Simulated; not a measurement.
BaSrO2 as one 4-atom ordering (R-3m) on the rocksalt lattice at its r2SCAN geometry. The base run uses PBE on a modest mesh; each further run changes one setting, sensibly or not. Doubtful ones may also carry a cap on iterations. All numbers are computed, and spin polarisation is off unless an edit sets a moment.

Base input:
```yaml
crystal:
  lattice:
    - [1.8879223864, 1.089992498, 6.2066652774]
    - [-1.8879223864, 1.089992498, 6.2066652774]
    - [0.0, -2.179984996, 6.2066652774]
  atoms:
    - { symbol: Sr, position: [1.0, 0.0, 0.0] }
    - { symbol: Ba, position: [0.5, 0.5, 0.5] }
    - { symbol: O, position: [0.2551846626, 0.2551846626, 0.2551846626] }
    - { symbol: O, position: [0.7448153374, 0.7448153374, 0.7448153374] }
kpoints:
  mp_grid: { grid: [6, 6, 6] }
hamiltonian:
  xc: pbe
scf:
  occupations: { method: fixed }
  n_extra_bands: 5
output:
  forces: true
  stress: true
  eigenvalues: true
```

Base results:
```
Basis set: ecut = 420 eV, 1491 PW (Γ), FFT grids on a1−a3, a2−a3, a3
Symmetry: 12 space group operations
Space group: R-3m (ITA 166)
k-points: 32 of 216
SCF converged after 6 iterations
Free energy (F): -10634.084156 eV
Fermi energy:    8.124512 eV
--- Forces (eV/Å), atoms counted from 1 ---
  atom   1  Sr      0.00000      0.00000      0.00000
  atom   2  Ba      0.00000      0.00000      0.00000
  atom   3  O       0.00000      0.00000    -0.03790
  atom   4  O       0.00000      0.00000      0.03790
--- Stress (GPa, compression-positive) ---
        1.492012       0.000000       0.000000
        0.000000       1.492012       0.000000
        0.000000       0.000000       1.382140
  P = ⅓ Tr σ = 1.4554 GPa (14.554 kbar)
```
The gap over this mesh is 2.645 eV.

Run as `dft run input.yaml --threads 4 --pin off --max-ram 3686MiB --backend cpu --events-out ev --progress --plain --runs-dir out`. Wall time 1.7 s on 4 threads of Arm Neoverse N1, with other jobs on the host, load about 0.8 per core; peak host memory 0.45 GiB.

Q: Predict the outcome of this edit.
```yaml
scf:
  mixing: { preconditioner: resta }
```

A: It converges in 6 iterations, as the base does. The result is the base's, as it should be for a key that only affects how the solution is found.

Q: These lines are set or replaced. What follows?
```yaml
scf:
  mixing: { ndim: 1 }
  max_iter: 74
```

A: It converges in 13 iterations against the base's 6. This key steers the way to the solution, not the solution: the results stay as they were.

Q: The input is altered as follows. How does the run end?
```yaml
scf:
  mixing: { preconditioner: none }
```

A: It converges in 7 iterations against the base's 6. The result is the base's, as it should be for a key that only affects how the solution is found.

One of the further runs printed
```
SCF converged after 6 iterations
Free energy (F): -10340.278249 eV
Fermi energy:    7.714742 eV
--- Forces (eV/Å), atoms counted from 1 ---
  atom   1  Sr      0.00000      0.00000      0.00000
  atom   2  Ba      0.00000      0.00000      0.00000
  atom   3  O       0.00000      0.00000    -0.05756
  atom   4  O       0.00000      0.00000      0.05756
--- Stress (GPa, compression-positive) ---
       -4.769979       0.000000       0.000000
        0.000000      -4.769979       0.000000
        0.000000       0.000000      -4.866013
  P = ⅓ Tr σ = -4.8020 GPa (-48.020 kbar)
```

Q: Which setting had been changed?
A. hamiltonian.xc: lda
B. scf.convergence.dr2_threshold: 0.0001
C. scf.mixing.beta: 0.005
D. basis.ecutwfc: 500

A: A. The mean stress moves by -6.26 GPa and the gap on the mesh by -0.132 eV (to 2.513). It's another functional on the same cell, so totals aren't comparable.

Q: Predict the outcome of this edit.
```yaml
basis:
  ecutwfc: 300
```

A: 923 plane waves in place of 1491. The free energy moves by +225 meV an atom, the mean stress by -0.32 GPa and the gap on the mesh by +0.002 eV (to 2.648). The basis is too small: these are errors of the cutoff.
```
Warning: basis.ecutwfc = 300 eV is below the records' recommended 420 eV, and the density's cutoff is lower with it unless basis.ecutrho_ratio is high enough to keep the records' density cutoff: compare with a run at a higher cutoff
Basis set: ecut = 300 eV, 923 PW (Γ), FFT grids on a1−a3, a2−a3, a3
SCF converged after 6 iterations
Free energy (F): -10633.186049 eV
Fermi energy:    8.126403 eV
--- Forces (eV/Å), atoms counted from 1 ---
  atom   1  Sr      0.00000      0.00000      0.00000
  atom   2  Ba      0.00000      0.00000      0.00000
  atom   3  O       0.00000      0.00000    -0.05356
  atom   4  O       0.00000      0.00000      0.05356
--- Stress (GPa, compression-positive) ---
        1.196675       0.000000       0.000000
        0.000000       1.196675       0.000000
        0.000000       0.000000       1.000695
  P = ⅓ Tr σ = 1.1313 GPa (11.313 kbar)
```

Q: These lines are set or replaced. What follows?
```yaml
scf:
  n_extra_bands: 0
```

A: Energy, stress and gap stay within 1 meV an atom, 0.1 GPa and 0.005 eV of the base. The program keeps one empty band at least. Empty bands don't enter the energy of an insulator with fixed occupations.

The runs are scalar-relativistic, without spin-orbit coupling.
